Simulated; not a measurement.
The cell of TiNiC6N6 is invented: cyanide-bridged rock-salt net of two metals, 0 guest cations a cell (Fm-3m, No. 225). Lengths were set from tabulated atomic sizes, so they are only a guess.

```
CELL_PARAMETERS angstrom
0.00000 5.11550 5.11550
5.11550 0.00000 5.11550
5.11550 5.11550 0.00000
ATOMIC_POSITIONS crystal
Ti 0.00000 0.00000 0.00000
Ni 0.50000 0.50000 0.50000
C 0.81058 0.18942 0.18942
C 0.18942 0.81058 0.18942
C 0.18942 0.18942 0.81058
C 0.18942 0.81058 0.81058
C 0.81058 0.18942 0.81058
C 0.81058 0.81058 0.18942
N 0.69622 0.30378 0.30378
N 0.30378 0.69622 0.30378
N 0.30378 0.30378 0.69622
N 0.30378 0.69622 0.69622
N 0.69622 0.30378 0.69622
N 0.69622 0.69622 0.30378
```

Theory: DFT PBE, scalar-relativistic, plane waves, PAW. Cutoff 420 eV, Gaussian smearing, Γ-centred meshes. Cell and atoms relax first on a coarse mesh and then on a converged one. In between, the cell is made exact in the group found at 0.06 Å. The steps can't lower the symmetry of their start. Collinear spin, starting moments Ti 1.0; Ni 2.0 μB.

A guess keeps its type if space group and coordination stay and the shape of the cell changes little (axis ratios within about 15 %, angles within 6°); the volume may change.

Question: Will the relaxed cell still be of the starting type?

Answer: It keeps its type. The symmetry stays Fm-3m (No. 225). The volume per atom grows by 14.2 %, from 19.1 to 21.8 Å³. The shortest distance stays 1.17 Å (C–N). Counting neighbours within 15 % of an atom's shortest distance, the start has C 1, N 1, Ni 6, Ti 6 and the end C 1, N 1, Ni 6, Ti 6.

Energies over the elements count from the elements' standard structures at the same level (N₂ as a molecule), with no fitted energy shifts.

Question: At what energy does it end?

Answer: +0.409 eV/atom. It can't be a ground state, since the elements alone are lower.

The last run used collinear spin, a 6×6×6 mesh for its 14-atom cell and Gaussian smearing of 0.02 eV. The reference form of C is held partly by dispersion forces, which this level lacks. The magnetic state reached may not be the lowest. A structure relaxed within its symmetry needn't be a true minimum.

Wall times with 14 atoms in the input, where recorded: PBE single point, 10 s; PBE cell relaxation (2 runs), 49 to 54 s each. They ran on one thread of AMD EPYC 9R45 (Zen 5). Launch command: `dft run input.yaml --threads 1 --pin off --max-ram 2560MiB --backend cpu --events-out ev --progress --plain --runs-dir out`. Each time covers all that its run computed. The hosts were shared, and the program was a development build.
